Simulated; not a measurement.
Method: DFT PBE, scalar-relativistic, plane waves, PAW. Settings: cutoff 420 eV, Γ-centred meshes spaced at most about 0.3 Å⁻¹, and about 0.25 Å⁻¹ or finer for metals (2π included), Gaussian smearing. No spin polarisation.

Temperature and zero-point effects are left out.

Compare these two cells of BeRe, each relaxed at this level.

A.

```xyz
2
Lattice="2.8325 0.0000 0.0000 0.0000 2.8325 0.0000 0.0000 0.0000 2.8325" Properties=species:S:1:pos:R:3 pbc="T T T"
Be    1.4162    1.4162    1.4162
Re    0.0000    0.0000    0.0000
```

B.

```xyz
2
Lattice="2.9886 0.0000 0.0000 0.0000 2.9886 0.0000 0.0000 0.0000 2.5796" Properties=species:S:1:pos:R:3 pbc="T T T"
Be    1.4943    1.4943    1.2898
Re    0.0000    0.0000    0.0000
```

Problem. Which form is favoured at zero pressure, and by what margin per atom?

Solution. B is lower, by 23 meV/atom. A has the caesium chloride type, space group Pm-3m (No. 221), 11.4 Å³/atom and no gap on its mesh; B has the tetragonally distorted caesium chloride type, space group P4/mmm (No. 123), 11.5 Å³/atom and no gap. Counting all near atoms (those within 1.25 times the shortest distance at each site; a plus sign parts nearer from farther groups), A has Be 8+6, Re 8+6 and B has Be 10+4, Re 10+4. Even the lower one lies +0.15 eV/atom against the reference forms of the elements (uncorrected), so neither is stable at this level. Origin: A, invented; B, invented, then shaken at random and relaxed again. Shaken at random and relaxed again, A falls into B, 23 meV/atom lower, so it is a saddle point or a shallow minimum. The lowest form computed isn't among them: it has space group Cm (No. 8), 11.4 Å³/atom and lies 148 meV/atom below the best shown.

For metals, differences of a few meV/atom aren't resolved. Spin–orbit coupling, which can matter for Re, is left out. Cells without such a test can be saddle points. Some structure types and database cells were kept out of the candidates from the start, so a known form may be missing.
